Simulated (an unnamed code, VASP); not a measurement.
# MgSe: VASP beside the unnamed code

```xyz
4
Lattice="3.4519 -3.4574 0.0000 3.4519 3.4574 0.0000 0.0000 0.0000 3.4479" Properties=species:S:1:pos:R:3 pbc="T T T"
Mg    1.7182    0.0000    0.0000
Mg    5.1857    0.0000    0.0000
Se    3.4519   -1.7355    1.7239
Se    3.4519    1.7355    1.7239
```

Change from the starting cell: species swapped into the VIr type (Cmmm, No. 65).

Alike in both runs: functional PBE; k mesh 4 × 4 × 6; occupations gaussian, width 0.1 eV; no spin polarisation.

The unnamed code relaxed the structure, and its values are those at the end. VASP's run is a single point on that final structure, the one shown.

```csv
,VASP,unnamed code
version,VASP 6.6.1,unnamed code
potentials or method,"VASP PAW PBE potentials, release 64 (Mg, Se)","scalar-relativistic, plane waves, PAW"
plane-wave cutoff (eV),520,420
valence electrons in the cell,16,52
```

VASP gave:

- gap on the k mesh at the Fermi level (eV): none
- pressure (GPa): -0.3
- rms of the force components (eV/Å): 0.010

Task: Estimate the unnamed code's values.

Result: gap on the k mesh at the Fermi level (eV): none; pressure (GPa): -0.2; rms of the force components (eV/Å): 0.010.

A gap of «none» marks a metal or a gap that the smearing closes. The functional is the same, so the differences come from potentials, cutoffs and numerics. The two sets of potentials don't hold the same shells in valence.

Time and hardware:

|  | VASP | unnamed code |
| --- | --- | --- |
| wall time | not given | 17 s |
| run on | 1 core | 1 thread |
| processor | Intel Xeon Platinum 8488C (Sapphire Rapids) | Intel Xeon 6975P-C (Granite Rapids) |
| launch command | `mpirun -np 1 vasp_std > vasp.out` | `dft run input.yaml --threads 1 --pin off --max-ram 2048MiB --backend cpu --events-out ev --progress --plain --runs-dir out` |

Each time is that of a single run on a host shared with other jobs, which can slow it. The unnamed code's time covers its whole relaxation, of 6 steps. The unnamed code was a development build. These times show the scale of the cost.
